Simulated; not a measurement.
Fe, hcp: geometry optimisation

The calculation used an electronic-structure code, DFT, revPBE, plane waves (420 eV) with PAW, scalar-relativistic. The PAW files were generated under PBE, with cores re-solved for the functional.

k-point mesh 14×14×8, Fermi-Dirac smearing 0.1 eV, no spin polarisation. Cell and atoms relax.

Starting structure:

```yaml
crystal:
  lattice:
    - [2.55376, 0.00000, 0.00000]
    - [-1.27688, 2.21162, 0.00000]
    - [0.00000, 0.00000, 4.17029]
  atoms:
    - { symbol: Fe, position: [0.33333, 0.66667, 0.25000] }
    - { symbol: Fe, position: [0.66667, 0.33333, 0.75000] }
```

Task: What cell does the relaxation end in?

Result: P6_3/mmc with a = 2.474 Å, c = 3.913 Å (c/a = 1.581); 10.37 Å³ per atom against 11.78 at the start (-12.0 %).

Task: How much energy does the relaxation gain?

Result: 137.1 meV per atom.

Spin polarisation is off here; a magnetic state may lie lower.

Time and hardware: the revPBE relaxation behind this (2 atoms in its input) took 12 s of wall time on 2 threads of Arm Neoverse V1. The host was shared with other jobs. The program was a development build.
